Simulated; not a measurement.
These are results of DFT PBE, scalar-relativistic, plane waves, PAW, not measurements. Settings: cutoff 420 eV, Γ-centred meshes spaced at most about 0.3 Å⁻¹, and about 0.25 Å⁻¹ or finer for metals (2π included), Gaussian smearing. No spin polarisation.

These are static total energies at zero pressure.

Two relaxed structures of Sc2InSb3:

A.

```xyz
6
Lattice="-2.0942 2.9734 6.5653 2.0942 -2.9734 6.5653 2.0942 2.9734 -6.5653" Properties=species:S:1:pos:R:3 pbc="T T T"
Sc    0.0000    0.0000    8.7242
Sc    0.0000    0.0000    4.4063
In    0.0000    0.0000    0.0000
Sb    0.0000    2.9734    0.0000
Sb    0.0000    2.9734    4.2546
Sb    2.0942    0.0000    2.3107
```

B.

```xyz
6
Lattice="6.6008 0.0000 0.0000 -3.3004 5.7165 0.0000 0.0000 0.0000 4.4248" Properties=species:S:1:pos:R:3 pbc="T T T"
Sc    0.0000    3.8110    0.0000
Sc    3.3004    1.9055    0.0000
In    0.0000    0.0000    0.0000
Sb   -1.6502    2.8582    2.2124
Sb    1.6502    2.8582    2.2124
Sb    3.3004    0.0000    2.2124
```

Question: Which is lower in energy, and by how much?

Answer: A is lower, by 63 meV/atom. A has Sc and In ordered on rock salt sites, space group Immm (No. 71), 27.3 Å³/atom and no gap on its mesh; B has space group P6/mmm (No. 191), 27.8 Å³/atom and no gap. Counting Sb atoms around In and Sc (those within 1.25 times the shortest such distance or 1.15 times the sum of covalent radii; the shortest distance is added where it is long for a bond), A has Sc 6, In 6 and B has Sc 6, In 12 from 4.0 Å. In A, Sc has 6 Sb at 2.96–3.01 Å; In is surrounded by 6 Sb at 2.97–3.12 Å; Sb on a site of symmetry mmm has 2 In at 2.97 Å and 4 Sc at 3.01 Å; 1 more site not described. In B, Sc is surrounded by 6 Sb at 2.92 Å, 3 In at 3.81 Å and 3 Sc at 3.81 Å; In is surrounded by 6 Sc at 3.81 Å and 12 Sb at 3.97 Å; around Sb lie 4 Sc at 2.92 Å, 4 Sb at 3.30 Å and 4 In at 3.97 Å. Both come from invented guesses. The lowest form computed isn't among them: it has Sc and In ordered on rock salt sites, space group I4/mmm (No. 139), 27.2 Å³/atom and lies 46 meV/atom below the best shown.

Spin–orbit coupling, which can matter for Sb, is left out. Cells relaxed within their symmetry can be saddle points. Some types were kept out of the candidates beforehand, so the set may lack a known form.
